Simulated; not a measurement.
Level of theory: DFT PBE, scalar-relativistic, plane waves, PAW. All cells share a 420 eV cutoff and Γ-centred k meshes spaced at most about 0.3 Å⁻¹ (about 0.25 or finer for metals, 2π included). No spin polarisation.

These are static total energies at zero pressure.

Two relaxed structures of ScAl3:

A. Space group I4/mmm (No. 139), tetragonal, a = 4.023 Å, c = 8.818 Å. Sc is surrounded by 12 Al at 2.84–2.98 Å; Al on a site of symmetry 4/mmm has 4 Sc at 2.84 Å and 8 Al at 2.98 Å; Al on a site of symmetry -4m2 is surrounded by 8 Al at 2.84–2.98 Å and 4 Sc at 2.98 Å.

B. Space group P6_3/mmc (No. 194), hexagonal, a = 5.868 Å, c = 4.686 Å. Around Sc lie 12 Al at 2.94 Å; around Al lie 6 Al at 2.79–2.84 Å, 4 Sc at 2.94 Å and 2 Al at 3.08 Å.

Task: Which is lower in energy, and by how much?

Result: B is lower, by 40 meV/atom. A has the TiAl3 (D0_22) type, space group I4/mmm (No. 139), 17.8 Å³/atom and no gap on its mesh; B has the Ni3Sn (D0_19) type, space group P6_3/mmc (No. 194), 17.5 Å³/atom and no gap. Origin: A, reached from a Materials Project cell, among other starts; B, invented. The lowest form computed isn't among them: it has the Cu3Au (L1_2) type, space group Pm-3m (No. 221), 17.3 Å³/atom, is reached from a Materials Project cell and lies 50 meV/atom below the best shown. Checks on B: no imaginary mode on a 1×1×2 q mesh.

Some candidate types were left out of the draw beforehand, so a known form may be missing.

The hexagonal form wins this comparison but isn't the ground state: the Cu3Au-type structure lies lower still, in line with the known L1_2 phase of ScAl3. All three are ordered close-packed arrangements in which Sc has only Al nearest neighbours, so the energy differences come from more distant order and band filling rather than from the number of Sc–Al contacts. B has the same triangularly ordered layers as L1_2 but stacks them hexagonally, whereas A keeps cubic-type stacking and changes the order within the layers. For this compound, the in-layer order thus appears to matter more than the stacking. The electronic cause is probably Sc d–Al p hybridisation, which opens a pseudogap whose position suits the electron count of a group 3 trialuminide in L1_2; the additional valence electron in TiAl3 helps favour D0_22. The phonon result is consistent with B being a metastable polymorph, but doesn't establish that it could be made in competition with L1_2.
